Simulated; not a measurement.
**Notes on HfGe2O8**

```yaml
crystal:
  lattice:
    - [-0.09405, 4.81070, -0.00467]
    - [4.93763, -0.09405, 0.07947]
    - [2.33600, 2.36336, -5.15074]
  atoms:
    - { symbol: Ge, position: [0.97573, 0.99339, 0.99482] }
    - { symbol: Ge, position: [0.76802, 0.25799, 0.48567] }
    - { symbol: Hf, position: [0.26807, 0.76325, 0.49300] }
    - { symbol: O, position: [0.28109, 0.37649, 0.77987] }
    - { symbol: O, position: [0.15131, 0.19232, 0.30790] }
    - { symbol: O, position: [0.92119, 0.89864, 0.80870] }
    - { symbol: O, position: [0.55778, 0.50658, 0.37611] }
    - { symbol: O, position: [0.51188, 0.90239, 0.67759] }
    - { symbol: O, position: [0.61006, 0.09233, 0.18970] }
    - { symbol: O, position: [0.85401, 0.45036, 0.63887] }
    - { symbol: O, position: [0.16692, 0.73389, 0.16731] }
```

The numbers come from plane-wave PAW DFT: r2SCAN, no spin polarisation, 500 eV, 4×4×4 (shifted by 0, 0.5, 0.5 steps) k points, fermi-dirac occupations (width 0.1 eV). Nothing was relaxed.

Question: What does the stress say?

Answer: The pressure is 10.0 GPa (compression positive), so with the atoms held at these fractions the cell would first expand; the forces are large, so a full relaxation may end otherwise. The principal stresses -4.0, 1.9, 32.0 GPa differ, so its shape would change too.

Question: Describe some of the short contacts.

Answer: Ge–O at 1.48 Å: least valence density 2.01 e/Å³ and ELF 0.55 there. Hf–O at 2.02 Å: least valence density 0.79 e/Å³ and ELF 0.20 there. O–O at 2.15 Å: least valence density 0.38 e/Å³ and ELF 0.17 there. These are pseudo-fields; inside the PAW spheres they differ from the all-electron ones.

Question: What is the formation energy?

Answer: -1.03 eV an atom against the elements' usual phases (free molecules for gases, crystals otherwise, with no correction for O₂ or N₂), so it is bound against them; other compounds may still compete. Relaxing would lower it.

Question: Is there a gap?

Answer: It is a metal, with about 11 states/eV a cell as the mean within 0.25 eV of the Fermi level, mostly O p (97 %).

Question: Where is the largest force?

Answer: The largest is on Ge1: 14.54 eV/Å, components (9.36, 6.70, -8.89). It makes 177° with the line to a nearest neighbour, O6 at 1.48 Å, pointing away from it.

Origin: a cell with a point defect, so it need not be a known compound. Caveats: many states at the Fermi level without spin polarisation, so a magnetic state may lie lower; the k mesh is coarse if the cell is a metal; atoms or cell far from equilibrium.

Cost: the run behind this (11 atoms in its input) needed 85 s (wall time) on 2 threads (processor not recorded). The program was a development build.
